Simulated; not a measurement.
An input and the part of its output that reports the observables at the nuclei.

The cell is a structure deposited in the COD, its atoms then relaxed with PBE in this cell.

```yaml
crystal:
  lattice:
    - [-4.81, 4.81, 2.45]
    - [4.81, -4.81, 2.45]
    - [4.81, 4.81, -2.45]
  atoms:
    - { symbol: Si, position: [0.75, 0.75, 0.0] }
    - { symbol: Si, position: [0.25, 0.25, 0.0] }
    - { symbol: Si, position: [0.1673891741, 0.6673891741, 0.8347783482] }
    - { symbol: Si, position: [0.6673891741, 0.8326108259, 0.5] }
    - { symbol: Si, position: [0.8326108259, 0.3326108259, 0.1652216518] }
    - { symbol: Si, position: [0.3326108259, 0.1673891741, 0.5] }
    - { symbol: Mo, position: [0.25, 0.75, 0.5] }
    - { symbol: Mo, position: [0.75, 0.25, 0.5] }
    - { symbol: Mo, position: [0.7240417369, 0.5766542782, 0.3006960151] }
    - { symbol: Mo, position: [0.5766542782, 0.2759582631, 0.8526125413] }
    - { symbol: Mo, position: [0.2759582631, 0.4233457218, 0.6993039849] }
    - { symbol: Mo, position: [0.4233457218, 0.7240417369, 0.1473874587] }
    - { symbol: Mo, position: [0.7759582631, 0.0766542782, 0.8526125413] }
    - { symbol: Mo, position: [0.9233457218, 0.7759582631, 0.6993039849] }
    - { symbol: Mo, position: [0.2240417369, 0.9233457218, 0.1473874587] }
    - { symbol: Mo, position: [0.0766542782, 0.2240417369, 0.3006960151] }
kpoints:
  mp_grid: { grid: [8, 8, 8] }
scf:
  occupations: { method: fermi_dirac, width: 0.05 }
hamiltonian:
  xc: pbe
  pseudopotentials: { kind: paw_fr }
output:
  forces: true
  stress: true
  populations: true
  efg: { quadrupole_moments_barn: { Mo: -0.022 }, contact_densities: true }
magnetization:
  noncollinear: true
  spin_orbit: true
```

```sh
dft run input.yaml --threads 4 --pin off --max-ram 8192MiB --backend cpu --events-out ev --progress --plain --runs-dir out
```

Of the output, the block on the nuclei alone is shown; the set-up, the SCF iterations, energies, forces and stress are cut. One atom of each set with nearly equal values is shown.

```
--- PAW observables at the nuclei: V_zz in 10²¹ V/m², potentials from the cell's mean, atoms counted from 1 ---
  atom   1  Si V_zz =    +3.398155   η = 0.0000   by run symmetry: allowed
            electrostatic potential = -1371.625133 V   contact ρ = 12809.182542 e/Å³
  atom   3  Si V_zz =    +4.032185   η = 0.3454   by run symmetry: allowed
            electrostatic potential = -1371.629467 V   contact ρ = 12809.928227 e/Å³
  atom   7  Mo V_zz =    +1.548607   η = 0.0000   by run symmetry: allowed   C_q = -0.8238 MHz
            electrostatic potential = -6363.158364 V   contact ρ = 596238.136534 e/Å³
  atom   9  Mo V_zz =    +4.616772   η = 0.7732   by run symmetry: allowed   C_q = -2.4559 MHz
            electrostatic potential = -6362.930378 V   contact ρ = 596228.940064 e/Å³
```

Hardware: 4 threads of Intel Xeon Platinum 8375C CPU @ 2.90GHz (Ice Lake) (x86_64; 16 cores open to the job, memory cap 8.0 GiB, no GPU), a shared host with a load of 0.3 a core. Wall time 3.2 min, CPU time 12 min, peak memory 5 GiB.

At this cell the principal stresses reach 5 GPa in size with PBE, which can matter for small gradients. With no gap above 0.1 eV, as in a metal, the gradients can converge slowly in k.
